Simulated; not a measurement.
An input:

```yaml
crystal:
  lattice:
    - [3.26631611, 0.0, 0.0]
    - [0.0, 3.26631611, 0.0]
    - [0.0, 0.0, 3.26631611]
  atoms:
    - { symbol: Bi, position: [0.0, 0.0, 0.0] }
hamiltonian:
  xc: blyp
  pseudopotentials:
    kind: paw
    paw:
      Bi: "pseudopotentials/Bi.paw"
basis:
  ecutwfc: 420
  fft_grid_basis: typed
kpoints:
  mp_grid: { grid: [11, 11, 11], shift: [0, 0, 0] }
magnetization:
  spin_polarized: false
scf:
  occupations: { method: fermi_dirac, width: 0.1 }
  lower_state_search: "off"
output:
  stress: true
  write_density: true
  write_potential: true
  elf: true
  volumetric_format: npy
```

Terminal output

```
Engine: dft, aarch64-unknown-linux-gnu
Pseudopotentials: kind: paw
Pseudopotential: Bi, paw, valence charge 15, recommended cutoff 420 eV (normal) 
Functional definition: BLYP
  parameter beta = 0.0042
  parameter a = 0.04918
  parameter b = 0.132
  parameter c = 0.2533
  parameter d = 0.349
  exchange = b88_x(beta = beta)
  correlation = lyp_c(a = a, b = b, c = c, d = d)
Crystal: 1 atoms, lattice volume = 34.848 Å³
Basis set: ecut = 420 eV, 691 PW (Γ), exchange–correlation on 48×48×48 points (8 copies of the dense FFT grid, shifted against one another)
Bands: 12, of which v1, the nominal top of the filled ones, is band 8 counted from 1 (7 counted from 0)
Symmetry: 48 space group operations
Space group: Pm-3m (ITA 221), of the structure as read, at distance tolerance 3.3e-5 Å
k-points: 56 of 1331
Non-local potential: Bi, projectors of the file, l = 0: 2, l = 1: 2, l = 2: 2, l = 3: 2
PAW form: soft (Blöchl's): semilocal exchange-correlation on the pseudo side does not see the compensation charge
PAW frozen core: Bi, regenerated for the run's functional, and the local potential with it (the file was generated under x = pbe(κ = 0.804, μ = 0.2195149727645171), c = pbe(β = 0.06672455060314922))
PAW one-centre angular grid: Bi, 590 points (default); XC on 64 Gauss nodes
Initial density: superposition of atomic densities (neutral atoms: chi_scale 0, normalization atom), corrected by the library's trained network
Initial wavefunctions: pseudopotential atomic-orbital guess
Functional: x = b88, c = lyp
SCF iter   1: F=—  HF=-12425.231087 eV  |F-HF|=—  |Δ(HF+E_count)|=         —  Δρ=4.77e-3  dr2=7.01e-3  ethr=1.77e-3  ⟨swp⟩=5.5  Hψ=3897  notcnv=0
SCF iter   2: F=—  HF=-12425.229554 eV  |F-HF|=—  |Δ(HF+E_count)|=   1.53e-3  Δρ=3.11e-3  dr2=3.44e-3  ethr=4.67e-5  ⟨swp⟩=1.0  Hψ=1123  notcnv=0
SCF iter   3: F=—  HF=-12425.229086 eV  |F-HF|=—  |Δ(HF+E_count)|=   4.68e-4  Δρ=7.11e-4  dr2=1.18e-4  ethr=2.30e-5  ⟨swp⟩=2.7  Hψ=799  notcnv=0
SCF iter   4: F=—  HF=-12425.229194 eV  |F-HF|=—  |Δ(HF+E_count)|=   1.08e-4  Δρ=8.81e-4  dr2=2.09e-4  ethr=7.86e-7  ⟨swp⟩=2.0  Hψ=1081  notcnv=0
SCF iter   5: F=—  HF=-12425.229080 eV  |F-HF|=—  |Δ(HF+E_count)|=   1.14e-4  Δρ=1.71e-4  dr2=6.54e-6  ethr=7.86e-7  ⟨swp⟩=2.0  Hψ=1077  notcnv=0
SCF iter   6: F=—  HF=-12425.229086 eV  |F-HF|=—  |Δ(HF+E_count)|=   5.71e-6  Δρ=1.20e-5  dr2=2.87e-8  ethr=6.67e-10  ⟨swp⟩=10.7  Hψ=5459  notcnv=0
SCF iter   7: F=-12425.229086 eV  HF=-12425.229086 eV  |F-HF|=4.73e-10  |Δ(HF+E_count)|=   1.48e-8  Δρ=1.58e-6  dr2=5.16e-10  ethr=1.91e-10  ⟨swp⟩=6.1  Hψ=3723  notcnv=0
SCF 1 converged in 7 iterations: F = -12425.229086 eV  dr2 = 5.16e-10
SCF converged after 7 iterations
Free energy (F): -12425.229086 eV
Harris-Foulkes:  -12425.229086 eV  (|F-HF|=4.73e-10)
Internal energy: -12425.207835 eV  (E = F + TS)
E sigma→0 (E₀):  -12425.218460 eV
Entropy (-TS):   -0.021251 eV (-21.251 meV/atom)
Fermi energy:    10.246337 eV
--- Per-component energies (eV) ---
  E_band       = -100.161443
  E_kinetic    = 303.617538
  E_local      = -1533.739543  (includes V_loc(G=0)·N_el)
  E_nonlocal   = 555.829177
  E_hartree    = 499.096216
  E_xc         = -149.105651
  E_vxc        = -141.579978  (∫ρ·V_xc dr)
  E_paw        = -10693.635880  (= ΣΔE_a)
  E_vpaw       = -282.481413  (= ΣTr[D̂ρ^β])
  E_aug_tail   = -0.000507  (compensation charges beyond the density's cutoff)
  E_ewald      = -1407.184302
  E_core_change = -0.084883  (= ΣΔE_core)
  E_smearing   = -0.021251  (= −TS)
  E_closure    = -0.000000  (closes the sum)
  Σ components = -12425.229086   (vs F -12425.229086, Δ=0.00e0)
--- Stress (GPa, compression-positive) ---
        3.868608      -0.000000       0.000000
       -0.000000       3.868608       0.000000
        0.000000       0.000000       3.868608
  P = ⅓ Tr σ = 3.8686 GPa (38.686 kbar)
--- Band table (eV; the first three rows and the last of 56) ---
  k-point 0: bands = ["-12.6067", "-12.6067", "-12.2940", "-12.2940", "-12.2940", "-2.7852", "13.3251", "13.3251", "13.3251", "16.9690", "18.2711", "18.2711"]
  k-point 1: bands = ["-12.6057", "-12.5861", "-12.3005", "-12.3005", "-12.2935", "-2.6860", "12.1062", "13.4356", "13.4356", "17.3735", "18.3512", "19.3699"]
  k-point 2: bands = ["-12.6030", "-12.5305", "-12.3176", "-12.3176", "-12.2922", "-2.3966", "10.0594", "13.7502", "13.7502", "17.7561", "18.5927", "21.8909"]
  k-point 55: bands = ["-12.4601", "-12.4598", "-12.4598", "-12.1846", "-12.1846", "2.4180", "8.9414", "8.9414", "8.9779", "15.7065", "16.0651", "16.0651"]
```

Run time: the BLYP equation of state behind this took 1.3 s (wall time) on 2 threads of Arm Neoverse V1. The host was shared, so the time is rough. The program was a development build.
